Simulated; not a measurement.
Two free-standing sheets computed with an electronic-structure code: MgBr₂ (1T monolayer, relaxed with r2SCAN, a = 3.851 Å); SnSe₂ (1T monolayer, relaxed with r2SCAN, a = 3.835 Å). Levels count from the vacuum; they are Kohn-Sham or hybrid levels of free sheets, without interface dipoles, strain from stacking or quasiparticle shifts. The cells were built from prototypes, so some may not be known phases; no magnetic order is allowed.

```tsv
level	MgBr2 valence top (eV)	MgBr2 conduction bottom (eV)	SnSe2 valence top (eV)	SnSe2 conduction bottom (eV)
PBE	-7.39	-2.53	-6.04	-5.19
r2SCAN	-7.78	-2.02	-6.36	-5.24
HSE06	-8.22	-2.15	-6.57	-5.09
HSE06+SOC	-8.02	-2.14	-6.51	-5.07
PBE0	-8.59	-1.81	-6.91	-4.76
```

**Question.** Work out the band offsets of the pair with HSE06+SOC.

**Answer.** Valence offset: -6.51 − (-8.02) = 1.51 eV, with SnSe₂ on top. Conduction offset: |-2.14 − (-5.07)| = 2.93 eV, with SnSe₂ lower.

**Question.** Which type of alignment is that, and where do carriers collect?

**Answer.** Type I: both edges of SnSe₂ lie inside the gap of MgBr₂, so electrons and holes collect in SnSe₂. All levels in the table give this type.

**Question.** What is the lattice mismatch?

**Answer.** (3.835 − 3.851)/3.851 = -0.4 %, small enough for a commensurate stack with little strain.

**Question.** Do the edges of SnSe₂ straddle the water redox levels at pH 0, −4.44 and −5.67 eV?

**Answer.** The conduction bottom, -5.07 eV, lies 0.63 eV below H⁺/H₂, and the valence top, -6.51 eV, 0.84 eV below O₂/H₂O: no.

Only the levels marked +SOC include spin-orbit coupling.

Where an edge lies off the special points, it is a point of the mesh or the k point where a search put PBE's edge or least direct gap, reused for the other functionals, whose own edges may lie a little apart; PBE's own value is read along its path and can be a few hundredths of an eV high.

The meshes of the hybrids are coarse, so their gaps aren't converged to the digits shown.

For some runs the program warns that the potential is rough where the density is thin, which bears on the empty states there.

Timing: 14 timed runs behind this (inputs of 3 atoms) needed 5.6 s to 3.5 min of wall time each (median 42 s), on 2 threads of AMD EPYC 7R13 (Zen 3), plus one NVIDIA H100 GPU for 10 of the runs. For example: PBE band structure (2 runs), 5.6 to 11 s each on 2 threads; PBE relaxation (2 runs), 34 to 36 s each on one NVIDIA H100 GPU, with 2 threads; r2SCAN relaxation (2 runs), 38 to 46 s each on one NVIDIA H100 GPU, with 2 threads; PBE0 single point (2 runs), 58 s to 1.8 min each on one NVIDIA H100 GPU, with 2 threads. Each time covers all that its run computed. The hosts were shared with other jobs. The program was a development build.
